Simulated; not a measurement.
# Thickness series of a CoSi2/ZnS/NiSi2 junction, part 2 of 5

Wanted: T(E), the conductance and its decay constant for CoSi2/ZnS/NiSi2. The lower electrode is CoSi2 fluorite(111), the upper one NiSi2 fluorite(111); the barrier is ZnS wurtzite(0001) (whole bilayers). In the first transport cell, after relaxation, the nearest pair of electrode and barrier is Si–S at 2.31 Å, along the normal, at the lower face and Si–Zn at 2.47 Å, along the normal, at the upper one. All share a net of side 3.82 Å, which strains the lower electrode by +0.8 %, the upper one by -0.5 % and the barrier by -0.8 %, against typed lattice constants near PBE's. The first steps treat the bulk electrodes alone.

PBE DFT, plane waves, PAW files (the session's first sound run).

So far: The structure; Layer spacing of the electrode, electrode CoSi2 fluorite(111).

**3. Layer spacing of the electrode, electrode NiSi2 fluorite(111)**

System of this step: Si2Ni (NiSi2). The structure is trigonal, space group R-3m (No. 166). The conventional cell has a = 3.820 Å, b = 3.820 Å, c = 9.439 Å, α = 90.00°, β = 90.00°, γ = 120.00°. Nearest to Si lie 4 Ni at 2.34 to 2.36 Å. Ni has 8 Si at 2.34 to 2.36 Å nearest. Farther neighbours are not listed.

The electrode is held to the junction's net and relaxed along the normal; its spacing is used for the ideal lead layers.

input.yaml reads:

```yaml
crystal:
  lattice:
    - [3.82, 0.0, 0.0]
    - [-1.91, 3.3082170425, 0.0]
    - [0.0, 0.0, 9.4386254325]
  atoms:
    - { symbol: Si, position: [0.0, 0.0, 0.0] }
    - { symbol: Ni, position: [0.3333333333, 0.6666666667, 0.0833333333] }
    - { symbol: Si, position: [0.6666666667, 0.3333333333, 0.1666666667] }
    - { symbol: Si, position: [0.3333333333, 0.6666666667, 0.3333333333] }
    - { symbol: Ni, position: [0.6666666667, 0.3333333333, 0.4166666667] }
    - { symbol: Si, position: [0.0, 0.0, 0.5] }
    - { symbol: Si, position: [0.6666666667, 0.3333333333, 0.6666666667] }
    - { symbol: Ni, position: [0.0, 0.0, 0.75] }
    - { symbol: Si, position: [0.3333333333, 0.6666666667, 0.8333333333] }
kpoints:
  mp_grid: { grid: [12, 12, 3] }
scf:
  occupations: { method: fermi_dirac, width: 0.1 }
  max_iter: 150
hamiltonian:
  xc: pbe
relax:
  f_tol: 0.01
  max_steps: 40
  cell: { fix: [a, b, angles] }
```

Started as:

```sh
$ dft run input.yaml --threads 8 --pin off --max-ram 24576MiB --backend cpu --events-out ev --progress --plain --runs-dir out
```

Numbers of over 12 decimals in the logs are rounded to 6 here.

What it wrote:

```text
[...]
Crystal: 9 atoms, lattice volume = 119.280 Å³
Basis set: ecut = 420 eV, 2287 PW (Γ), exchange–correlation on 54×54×128 points (8 copies of the dense FFT grid, shifted against one another)
Bands: 48, of which v1, the nominal top of the filled ones, is band 39 counted from 1 (38 counted from 0)
Symmetry: 36 space group operations
[...]
k-points: 50 of 432
[...]
SCF iter   1: F=—  HF=-21337.245546 eV  |F-HF|=—  |Δ(HF+E_count)|=         —  Δρ=1.05e-2  dr2=9.38e-2  ethr=1.77e-3  ⟨swp⟩=7.7  Hψ=10282  notcnv=0
[...]
SCF iter   8: F=-21337.234914 eV  HF=-21337.234914 eV  |F-HF|=3.67e-10  |Δ(HF+E_count)|=   1.48e-7  Δρ=2.51e-6  dr2=1.19e-8  ethr=1.28e-10  ⟨swp⟩=4.1  Hψ=8506  notcnv=0
SCF 1 converged in 8 iterations: F = -21337.234914 eV  dr2 = 1.19e-8
[...]
relax step   1: F+E_penalty+E_count = -21337.23491371 eV  Δ(F+E_penalty+E_count) = +0.000e0 eV  max|allowed force component| = 1.022e-1 eV/Å  Δτ_max = 0.0000 Å  P = +2.224 GPa  Ω = 119.280 Å³  fix = [a, b, alpha, beta, gamma]  reactions: a +2.489, b +2.489 GPa  (8 SCF iters, dr2 threshold 1.00e-7 eV, accepted)
Crystal: 9 atoms, lattice volume = 119.848 Å³
Basis set: ecut = 420 eV, 2323 PW (Γ), exchange–correlation on 54×54×128 points (8 copies of the dense FFT grid, shifted against one another)
[...]
SCF iter   6: F=-21337.242531 eV  HF=-21337.242531 eV  |F-HF|=1.38e-8  |Δ(HF+E_count)|=   1.90e-7  Δρ=7.74e-6  dr2=7.30e-8  ethr=7.97e-10  ⟨swp⟩=2.9  Hψ=9177  notcnv=0
SCF 2 converged in 6 iterations: F = -21337.242531 eV  dr2 = 7.30e-8
relax step   2: F+E_penalty+E_count = -21337.24253111 eV  Δ(F+E_penalty+E_count) = -7.617e-3 eV  max|allowed force component| = 6.340e-2 eV/Å  Δτ_max = 0.0071 Å  P = +1.513 GPa  Ω = 119.848 Å³  energy of the carried Pulay correction = -1.604e-4 eV  fix = [a, b, alpha, beta, gamma]  reactions: a +1.925, b +1.925 GPa  (6 SCF iters, dr2 threshold 9.00e-7 eV, accepted)
Crystal: 9 atoms, lattice volume = 120.368 Å³
[...]
SCF iter   6: F=-21337.245207 eV  HF=-21337.245207 eV  |F-HF|=1.38e-8  |Δ(HF+E_count)|=   1.98e-7  Δρ=8.00e-6  dr2=8.11e-8  ethr=8.63e-10  ⟨swp⟩=2.8  Hψ=9056  notcnv=0
SCF 3 converged in 6 iterations: F = -21337.245207 eV  dr2 = 8.11e-8
relax step   3: F+E_penalty+E_count = -21337.24520712 eV  Δ(F+E_penalty+E_count) = -2.676e-3 eV  max|allowed force component| = 6.899e-3 eV/Å  Δτ_max = 0.0087 Å  P = +0.884 GPa  Ω = 120.368 Å³  energy of the carried Pulay correction = -3.061e-4 eV  fix = [a, b, alpha, beta, gamma]  reactions: a +1.365, b +1.365 GPa  (6 SCF iters, dr2 threshold 9.00e-7 eV, accepted)
[...]
relax step   4: F+E_penalty+E_count = -21337.24522637 eV  Δ(F+E_penalty+E_count) = -1.925e-5 eV  max|allowed force component| = 1.263e-3 eV/Å  Δτ_max = 0.0005 Å  P = +0.899 GPa  Ω = 120.356 Å³  energy of the carried Pulay correction = -3.027e-4 eV  fix = [a, b, alpha, beta, gamma]  reactions: a +1.358, b +1.358 GPa  (6 SCF iters, dr2 threshold 1.59e-8 eV, accepted)
[...]
SCF iter   6: F=-21337.245527 eV  HF=-21337.245527 eV  |F-HF|=1.09e-11  |Δ(HF+E_count)|=    0.00e0  Δρ=8.43e-8  dr2=6.96e-12  ethr=1.00e-12  ⟨swp⟩=3.1  Hψ=8797  notcnv=0
SCF 5 converged in 6 iterations: F = -21337.245527 eV  dr2 = 6.96e-12
relax step   5: F+E_penalty+E_count = -21337.24552743 eV  Δ(F+E_penalty+E_count) = -3.011e-4 eV  max|allowed force component| = 1.318e-3 eV/Å  Δτ_max = 0.0000 Å  P = +0.900 GPa  Ω = 120.356 Å³  fix = [a, b, alpha, beta, gamma]  reactions: a +1.359, b +1.359 GPa  stress off target by 1.76e-2 GPa on what of the cell is left free  SCF on the basis re-selected at this cell (its energy is not comparable with the rows above)  (6 SCF iters)
basis re-selected at this cell: Δ(F+E_penalty+E_count) = -3.011e-4 eV, ΔP = +0.001 GPa vs the last step (what re-selecting the basis moved, of the pressure what is left beyond the Pulay correction that the steps carried, after the strain that the cell walked since its last selection, with what the two solves' SCF thresholds leave and, on support functions, any second-order correction that the steps lacked; it is no m [...]
SCF converged after 6 iterations
Free energy (F): -21337.245527 eV
[...]
Internal energy: -21337.158418 eV  (E = F + TS)
E sigma→0 (E₀):  -21337.201973 eV
Entropy (-TS):   -0.087109 eV (-9.679 meV/atom)
Fermi energy:    12.977919 eV
[...]
--- Forces (eV/Å), atoms counted from 1 ---
  atom   1  Si     0.00000000    -0.00000000    -0.00131820
  atom   2  Ni     0.00000000    -0.00000000     0.00000000
  atom   3  Si    -0.00000000     0.00000000     0.00131820
  atom   4  Si     0.00000000    -0.00000000    -0.00131820
  atom   5  Ni     0.00000000     0.00000000     0.00000000
  atom   6  Si     0.00000000     0.00000000     0.00131820
  atom   7  Si    -0.00000000    -0.00000000    -0.00131820
  atom   8  Ni    -0.00000000     0.00000000     0.00000000
  atom   9  Si     0.00000000     0.00000000     0.00131820
  max |Σ_I F_I| component: 2.47e-17 eV/Å
--- Stress (GPa, compression-positive) ---
        1.358938      -0.000000      -0.000000
       -0.000000       1.358938      -0.000000
       -0.000000      -0.000000      -0.017583
  P = ⅓ Tr σ = 0.9001 GPa (9.001 kbar)
--- Relaxed structure (4 steps of the walk, 4 accepted, 1 SCFs on fresh bases) ---
[...]
cell:  # Å, volume = 120.3556 Å³
    - [3.820000, 0, 0]
    - [-1.910000, 3.308217, 0]
    - [0, 0, 9.523770]
  atoms:
    - { symbol: Si, position: [-5.482609758240333e-19, 0, -0.00173086] }
    - { symbol: Ni, position: [0.333333, 0.666667, 0.083333] }
    - { symbol: Si, position: [0.666667, 0.333333, 0.168398] }
    - { symbol: Si, position: [0.333333, 0.666667, 0.331602] }
    - { symbol: Ni, position: [0.666667, 0.333333, 0.416667] }
    - { symbol: Si, position: [5.482609758240331e-19, 0, 0.501731] }
    - { symbol: Si, position: [0.666667, 0.333333, 0.664936] }
    - { symbol: Ni, position: [0, 0, 0.750000] }
    - { symbol: Si, position: [0.333333, 0.666667, 0.835064] }
```

It took 12 s on 8 threads of Arm Neoverse V1, shared host; peak memory 0.74 GiB; 85 s of CPU time.

This run has no spin polarisation, although Ni can carry a moment.

The steps of the relaxation:

```tsv
step	energy less that of the first step (eV)	largest force component (eV/Å)	pressure (GPa)	volume (Å³)
1	0.0000	0.1022	2.22	119.28
2	-0.0076	0.0634	1.51	119.85
3	-0.0103	0.0069	0.88	120.37
4	-0.0103	0.0013	0.90	120.36
5*	-0.0106	0.0013	0.90	120.36
```

Relaxation steps marked * repeat the geometry before them on a plane-wave basis chosen anew for their cell, so energy and pressure can jump there.

Forces are held to the 36 operations that the run works with; a distortion that breaks them can't arise in this run.

```tsv
conventional cell, symmetrised	before	after	change
a (Å)	3.820	3.820	+0.0 %
b (Å)	3.820	3.820	+0.0 %
c (Å)	9.439	9.524	+0.9 %
volume (Å³/atom)	13.25	13.37	+0.9 %
```

The atoms that moved most (Å, as changes of fractional coordinates times the final cell):

```tsv
atom	dx	dy	dz	length
Si9	0.000	0.000	0.016	0.016
Si6	0.000	0.000	0.016	0.016
Si3	0.000	0.000	0.016	0.016
Si1	0.000	0.000	-0.016	0.016
Si4	0.000	0.000	-0.016	0.016
Si7	0.000	0.000	-0.016	0.016
```

Numbers from this step:

```yaml
free_energy: -21337.2455 eV
fermi_energy: 12.98 eV
pressure: 0.9001 GPa
```

The relaxation ends with a largest force component of 0.0013 eV/Å.

**4. Relaxation**

System of this step: CoSi2/ZnS/NiSi2. The cell holds 12 atoms: 6 Si, 1 Co, 2 S, 2 Zn and 1 Ni. Its edges and angles: a = 3.820 Å, b = 3.820 Å, c = 30.766 Å, α = 90.0°, β = 90.0°, γ = 120.0°. Vacuum lies along c.

Tunnelling depends exponentially on distance, so the interfaces are relaxed first. A short slab in vacuum serves: only the barrier and the layers next to it are taken over, and later cells can add or drop layers in the barrier's middle. The dipole correction removes the field that unlike faces would set up across the vacuum.

input.yaml reads:

```yaml
crystal:
  lattice:
    - [3.82, 0.0, 0.0]
    - [-1.91, 3.3082170425, 0.0]
    - [0.0, 0.0, 30.7662848002]
  atoms:
    - { symbol: Si, position: [0.33333333, 0.66666667, 0.2600248958] }
    - { symbol: Si, position: [0.0, 0.0, 0.3100391211] }
    - { symbol: Co, position: [0.33333333, 0.66666667, 0.3350462337] }
    - { symbol: Si, position: [0.66666667, 0.33333333, 0.3600533463] }
    - { symbol: S, position: [0.66666667, 0.33333333, 0.4318852238] }
    - { symbol: Zn, position: [0.0, 0.0, 0.4572494639] }
    - { symbol: S, position: [0.0, 0.0, 0.5349918911] }
    - { symbol: Zn, position: [0.66666667, 0.33333333, 0.5603561312] }
    - { symbol: Si, position: [0.66666667, 0.33333333, 0.6377135377] }
    - { symbol: Ni, position: [0.0, 0.0, 0.6632789293] }
    - { symbol: Si, position: [0.33333333, 0.66666667, 0.688844321] }
    - { symbol: Si, position: [0.0, 0.0, 0.7399751042] }
kpoints:
  mp_grid: { grid: [8, 8, 1] }
scf:
  occupations: { method: fermi_dirac, width: 0.1 }
  max_iter: 150
hamiltonian:
  xc: pbe
efield:
  axis: 3
  dipole_correction: true
relax:
  f_tol: 0.04
  max_steps: 60
output:
  forces: true
```

What it wrote:

```text
[...]
Crystal: 12 atoms, lattice volume = 388.806 Å³
Basis set: ecut = 420 eV, 7567 PW (Γ), exchange–correlation on 54×54×432 points (8 copies of the dense FFT grid, shifted against one another)
Bands: 60, of which v1, the nominal top of the filled ones, is band 48 counted from 1 (47 counted from 0)
Symmetry: 6 space group operations
[...]
k-points: 10 of 64 (time reversal used)
[...]
SCF iter   1: F=—  HF=-23224.009864 eV  |F-HF|=—  |Δ(HF+E_count)|=         —  Δρ=6.33e-3  dr2=6.78e0  ethr=1.77e-3  p=0.058 e·Å  D=2.68e-2 V/Å  ΔV_dip=-0.83 eV  dr2_dipole=5.52e0  V_vac-E_F(+/−)=4.51/5.33 eV  ⟨swp⟩=9.9  Hψ=3141  notcnv=0  defer=5
efield: sawtooth ramp at fractional position 0.9500 (placed from the atoms, in the widest stretch of the axis that holds none; the zero of the levels goes with the place), width 0.1000; the density the first Hamiltonian is built on has a dipole p = 0.058 e·Å; the dipole correction subtracts the counter field D = 2.68e-2 V/Å, which shifts the + side's vacuum level by -0.83 eV against the − side's; the planar-averaged density in the ramp window peaks in size at 4.1e-5 e/Å³
[...]
SCF iter   2: F=—  HF=-23223.947054 eV  |F-HF|=—  |Δ(HF+E_count)|=   6.28e-2  Δρ=7.34e-3  dr2=1.83e-1  ethr=1.77e-3  p=0.031 e·Å  D=1.45e-2 V/Å  ΔV_dip=-0.45 eV  dr2_dipole=3.70e-3  V_vac-E_F(+/−)=4.90/5.35 eV  ⟨swp⟩=2.1  Hψ=788  notcnv=0  defer=13
[...]
SCF iter   8: F=-23223.933167 eV  HF=-23223.933171 eV  |F-HF|=4.56e-6  |Δ(HF+E_count)|=   1.26e-5  Δρ=4.09e-5  dr2=9.08e-6  ethr=4.21e-8  p=0.025 e·Å  D=1.18e-2 V/Å  ΔV_dip=-0.36 eV  dr2_dipole=9.63e-7  V_vac-E_F(+/−)=4.97/5.33 eV  ⟨swp⟩=5.0  Hψ=2241  notcnv=0
SCF 1 converged in 8 iterations: F = -23223.933167 eV  dr2 = 9.08e-6
[...]
relax step   1: F+E_penalty+E_count = -23223.93316672 eV  Δ(F+E_penalty+E_count) = +0.000e0 eV  max|allowed force component| = 9.938e-1 eV/Å  Δτ_max = 0.0000 Å  (8 SCF iters, dr2 threshold 4.00e-5 eV, accepted)
[...]
SCF iter   1: F=—  HF=-23224.129180 eV  |F-HF|=—  |Δ(HF+E_count)|=         —  Δρ=9.62e-3  dr2=6.73e-1  ethr=7.06e-4  p=0.025 e·Å  D=1.18e-2 V/Å  ΔV_dip=-0.36 eV  dr2_dipole=2.67e-2  V_vac-E_F(+/−)=4.94/5.31 eV  ⟨swp⟩=1.2  Hψ=2404  notcnv=0  defer=17
efield: sawtooth ramp at fractional position 0.9500 (handed on by an earlier solve), width 0.1000; the density the first Hamiltonian is built on has a dipole p = 0.025 e·Å; the dipole correction subtracts the counter field D = 1.18e-2 V/Å, which shifts the + side's vacuum level by -0.36 eV against the − side's; the planar-averaged density in the ramp window peaks in size at 1.7e-6 e/Å³
[...]
SCF iter   2: F=—  HF=-23224.095311 eV  |F-HF|=—  |Δ(HF+E_count)|=   3.39e-2  Δρ=6.46e-3  dr2=1.52e-1  ethr=7.06e-4  p=0.025 e·Å  D=1.18e-2 V/Å  ΔV_dip=-0.36 eV  dr2_dipole=6.98e-3  V_vac-E_F(+/−)=4.90/5.26 eV  ⟨swp⟩=2.8  Hψ=995  notcnv=0  defer=17
[...]
SCF iter   8: F=-23224.066696 eV  HF=-23224.066736 eV  |F-HF|=4.04e-5  |Δ(HF+E_count)|=   1.65e-5  Δρ=4.80e-5  dr2=3.81e-5  ethr=6.50e-8  p=0.026 e·Å  D=1.21e-2 V/Å  ΔV_dip=-0.37 eV  dr2_dipole=2.22e-5  V_vac-E_F(+/−)=4.99/5.37 eV  ⟨swp⟩=3.5  Hψ=2430  notcnv=0
SCF 2 converged in 8 iterations: F = -23224.066696 eV  dr2 = 3.81e-5
relax step   2: F+E_penalty+E_count = -23224.06669593 eV  Δ(F+E_penalty+E_count) = -1.335e-1 eV  max|allowed force component| = 5.960e-1 eV/Å  Δτ_max = 0.1182 Å  (8 SCF iters, dr2 threshold 6.17e-5 eV, accepted)
SCF iter   1: F=—  HF=-23224.145536 eV  |F-HF|=—  |Δ(HF+E_count)|=         —  Δρ=6.06e-3  dr2=3.22e-1  ethr=2.14e-3  p=0.026 e·Å  D=1.21e-2 V/Å  ΔV_dip=-0.37 eV  dr2_dipole=8.44e-3  V_vac-E_F(+/−)=4.98/5.35 eV  ⟨swp⟩=4.0  Hψ=1482  notcnv=0  defer=13
[...]
SCF iter  10: F=-23224.112022 eV  HF=-23224.112024 eV  |F-HF|=2.11e-6  |Δ(HF+E_count)|=   1.92e-6  Δρ=2.09e-5  dr2=1.92e-6  ethr=2.34e-8  p=0.028 e·Å  D=1.30e-2 V/Å  ΔV_dip=-0.40 eV  dr2_dipole=4.52e-7  V_vac-E_F(+/−)=5.01/5.41 eV  ⟨swp⟩=4.0  Hψ=1756  notcnv=0
SCF 3 converged in 10 iterations: F = -23224.112022 eV  dr2 = 1.92e-6
relax step   3: F+E_penalty+E_count = -23224.11202203 eV  Δ(F+E_penalty+E_count) = -4.533e-2 eV  max|allowed force component| = 1.247e-1 eV/Å  Δτ_max = 0.0885 Å  (10 SCF iters, dr2 threshold 2.22e-5 eV, accepted)
[...]
relax step   4: F+E_penalty+E_count = -23224.11659145 eV  Δ(F+E_penalty+E_count) = -4.569e-3 eV  max|allowed force component| = 5.869e-2 eV/Å  Δτ_max = 0.0636 Å  (10 SCF iters, accepted)
SCF iter   1: F=—  HF=-23224.118008 eV  |F-HF|=—  |Δ(HF+E_count)|=         —  Δρ=8.52e-4  dr2=2.83e-3  ethr=3.72e-5  p=0.031 e·Å  D=1.43e-2 V/Å  ΔV_dip=-0.44 eV  dr2_dipole=2.01e-5  V_vac-E_F(+/−)=4.97/5.41 eV  ⟨swp⟩=2.2  Hψ=1248  notcnv=0  defer=18
[...]
SCF iter   9: F=-23224.117685 eV  HF=-23224.117685 eV  |F-HF|=4.71e-8  |Δ(HF+E_count)|=   1.27e-7  Δρ=2.02e-6  dr2=4.27e-8  ethr=1.05e-10  p=0.029 e·Å  D=1.36e-2 V/Å  ΔV_dip=-0.42 eV  dr2_dipole=3.99e-9  V_vac-E_F(+/−)=4.97/5.39 eV  ⟨swp⟩=5.0  Hψ=2076  notcnv=0
SCF 5 converged in 9 iterations: F = -23224.117685 eV  dr2 = 4.27e-8
relax step   5: F+E_penalty+E_count = -23224.11768482 eV  Δ(F+E_penalty+E_count) = -1.093e-3 eV  max|allowed force component| = 2.605e-2 eV/Å  Δτ_max = 0.0150 Å  (9 SCF iters, accepted)
SCF converged after 9 iterations
Free energy (F): -23224.117685 eV
[...]
Internal energy: -23223.913887 eV  (E = F + TS)
E sigma→0 (E₀):  -23224.015786 eV
Entropy (-TS):   -0.203798 eV (-16.983 meV/atom)
Fermi energy:    2.137505 eV
Dipole field:    D = 0.013660 V/Å  (p = 0.029352 e·Å, saw-weighted, corrected)
Work function:   Φ+ = 4.9736 eV   Φ− = 5.3938 eV
Levels:          The Fermi level and band energies are counted from a zero that moves with the ramp; work functions are not
[...]
--- Forces (eV/Å), atoms counted from 1 ---
  atom   1  Si     0.00000000     0.00000000    -0.00629405
  atom   2  Si    -0.00000000     0.00000000    -0.00124415
  atom   3  Co     0.00000000     0.00000000    -0.02144860
  atom   4  Si     0.00000000    -0.00000000     0.02605202
  atom   5  S      0.00000000    -0.00000000     0.00886216
  atom   6  Zn     0.00000000     0.00000000    -0.01238220
  atom   7  S      0.00000000     0.00000000     0.01386355
  atom   8  Zn     0.00000000    -0.00000000    -0.01189435
  atom   9  Si     0.00000000     0.00000000     0.02373336
  atom  10  Ni     0.00000000     0.00000000     0.00648203
  atom  11  Si    -0.00000000     0.00000000    -0.00837302
  atom  12  Si    -0.00000000    -0.00000000    -0.01732818
  max |Σ_I F_I| component: 2.86e-5 eV/Å
--- Relaxed structure (5 steps of the walk, 5 accepted, 0 SCFs on fresh bases) ---
  F+E_penalty+E_count = -23224.11768482 eV   max|allowed force component| = 2.605e-2 eV/Å
  atoms:
    - { symbol: Si, position: [0.333333, 0.666667, 0.256536] }
    - { symbol: Si, position: [-2.4157630756707325e-17, 9.251858555775936e-18, 0.307879] }
    - { symbol: Co, position: [0.333333, 0.666667, 0.328457] }
    - { symbol: Si, position: [0.666667, 0.333333, 0.355515] }
    - { symbol: S, position: [0.666667, 0.333333, 0.430724] }
    - { symbol: Zn, position: [-2.415763075670733e-17, 9.251858555775925e-18, 0.458090] }
    - { symbol: S, position: [-2.4157630756707338e-17, 9.25185855577591e-18, 0.533805] }
    - { symbol: Zn, position: [0.666667, 0.333333, 0.561837] }
    - { symbol: Si, position: [0.666667, 0.333333, 0.642255] }
    - { symbol: Ni, position: [-2.4157630756707387e-17, 9.251858555775813e-18, 0.667058] }
    - { symbol: Si, position: [0.333333, 0.666667, 0.695673] }
    - { symbol: Si, position: [-2.4157630756707375e-17, 9.251858555775842e-18, 0.741628] }
```

It took 17 s on 8 threads; peak memory 1.3 GiB.

This run has no spin polarisation although its electron count is odd.

Step by step:

```tsv
step	energy less that of the first step (eV)	largest force component (eV/Å)
1	0.0000	0.9938
2	-0.1335	0.5960
3	-0.1789	0.1247
4	-0.1834	0.0587
5	-0.1845	0.0261
```

The run keeps the 6 symmetry operations that it works with, so distortions that break them were not tested.

The atoms that moved most (Å):

```tsv
atom	dx	dy	dz	length
Si11	0.000	0.000	0.210	0.210
Co3	0.000	0.000	-0.203	0.203
Si9	0.000	0.000	0.140	0.140
Si4	0.000	0.000	-0.140	0.140
Ni10	0.000	0.000	0.116	0.116
Si1	0.000	0.000	-0.107	0.107
Si2	0.000	0.000	-0.066	0.066
Si12	0.000	0.000	0.051	0.051
```

Numbers from this step:

```
free energy               : -23224.1177 eV
Fermi energy              : 2.138 eV
work function, upper face : 4.974 eV
work function, lower face : 5.394 eV
dipole moment             : 0.02935 e·Å
dipole field              : 0.01366 V/Å
```

The largest force component on a free atom ends at 0.026 eV/Å. The work functions of the outer faces are 5.39 and 4.97 eV.

(Part 2 of 5 ends here.)

[Logs are printed without paths, hosts, clocks, repeated set-up lines and the standing remarks that a program may print on its own settings, such as how far it seeks lower states.]

[Hosts, paths, dates, database ids (printed as entryN), source tags and the programs' standing remarks are cut or masked in the printed files.]
